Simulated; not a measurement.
# Competing defect configurations in rocksalt NaCl, charge +1

Calculated with an electronic-structure code (density functional theory, PAW, plane waves); no spin–orbit coupling unless a column names it. Supercell Cl32Na33, charge +1, a = 11.200 Å, b = 11.200 Å, c = 11.200 Å, α = 90.00°, β = 90.00°, γ = 90.00°, the single k point (¼, ¼, ¼) without its symmetry partners. All starts hold the same atoms, so total energies compare directly. Each was relaxed with PBEsol in a fixed cell; other functionals are single points on PBEsol atoms.

Starts (places in fractions of the cell):
- start 1: an added Na started as a split pair with a Na atom at (0.500, 0.500, 0.500)
- start 2: Na started in the widest void at (0.375, 0.375, 0.375)

Task: Which start is likely to end lowest, and by about how much?

Result: PBEsol: start 2, by 0.45 eV over the next; HSE06: start 2, by 0.49 eV over the next.

```csv
start,PBEsol energy above the lowest (eV),HSE06 energy above the lowest (eV),"moment (μB; PBEsol, HSE06)",nearest atoms at the end (Å)
start 1,0.45,0.49,0 (no spin),"Cl 2.42, Cl 2.42, Na 2.57, Cl 2.63"
start 2,0.00,0.00,0 (no spin),"Cl 2.49, Cl 2.49, Cl 2.49, Cl 2.49"
```

The functionals agree on the lowest. By HSE06 the Boltzmann weight of the second against the lowest is about 0.003 at 1000 K, before site counts and vibrations.

Nearest atoms count from the first placed atom, else from the first vacant site. Each end is a point of small forces, not tested as a minimum, and a lower structure may exist that no start reached.

Wall-clock times with 65 atoms in the input: PBEsol relaxation (2 runs), 3.6 to 6.9 s each; HSE06 single point (2 runs), 15 to 25 s each. They ran on one NVIDIA GB200 or GB300 GPU, with 8 threads of Arm Neoverse V2. The times give a sense of scale, and aren't a controlled comparison. The hosts were shared, and the program was a development build.
